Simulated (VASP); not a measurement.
HoS: single point with LDA+U

The system is HoS.

```
CELL_PARAMETERS angstrom
0.00000 2.73050 2.73050
2.73050 0.00000 2.73050
2.73050 2.73050 0.00000
ATOMIC_POSITIONS crystal
Ho 0.50000 0.50000 0.50000
S 0.00000 0.00000 0.00000
```

The cell comes from a database or a generator and needn't be the stable form of this composition.

```
Program             : VASP 6.6.1
Task                : single point
Functional          : LDA
Potentials or basis : VASP PAW PBE potentials, release 64 (Ho, S)
Cutoff              : 520 eV
k mesh              : 6 × 6 × 6
Occupations         : gaussian, width 0.05 eV
Spin                : collinear spin, ferromagnetic start
Starting moments    : [4.0, 0.0] μB
Hubbard terms       : Ho f U = 6 eV
```

The pressure is -4.0 GPa. The band gap on the k mesh is none (metal or under the smearing width), the net moment is 3.94 μB per cell and the site moments are Ho +3.87; S -0.01 μB. The valence electrons inside the program's atomic spheres are Ho 18.46; S 3.75.

Levels at points of the mesh, in eV from the Fermi level:
Spin up:
```csv
k point,band 12,band 13,band 14,band 15,band 16,band 17,band 18,band 19
"(0.00, 0.00, 0.00)",-7.76,-3.09,-3.09,-3.09,-0.06,-0.06,-0.06,0.82
"(0.50, 0.00, 0.00)",-7.76,-7.24,-5.20,-5.20,2.33,3.02,3.20,3.20
"(0.50, 0.50, 0.00)",-7.81,-5.36,-3.83,-3.83,-2.31,2.18,2.78,4.40
```
Spin down:
```tsv
k point	band 8	band 9	band 10	band 11	band 12	band 13	band 14	band 15	band 16	band 17
(0.00, 0.00, 0.00)	-5.51	-3.37	-3.37	-3.37	0.19	0.19	0.19	0.66	0.77	0.78
(0.50, 0.00, 0.00)	-5.59	-5.51	-5.13	-5.13	0.17	0.39	0.39	0.83	2.93	3.34
(0.50, 0.50, 0.00)	-5.58	-5.21	-3.76	-3.76	-2.13	0.36	0.52	0.52	0.89	2.60
```

Eigenvalues of the final occupation matrices:
```tsv
site	spin	trace	eigenvalues
site 1 f	1	6.96	0.99 0.99 0.99 0.99 1.00 1.00 1.00
site 1 f	2	3.10	0.02 0.04 0.04 0.04 0.99 0.99 0.99
```

It took 40 s on 1 thread of Intel(R) Xeon(R) 6975P-C (Granite Rapids), on a shared host, peak memory 0.18 GiB.

Caveat: the magnetic or orbital state may not be the lowest; the PAW data sets were made with another functional, which shifts forces and pressure a little; spin-orbit coupling is left out, which moves the levels of the heavy elements. The state reached can hang on the start; a lower one may exist.
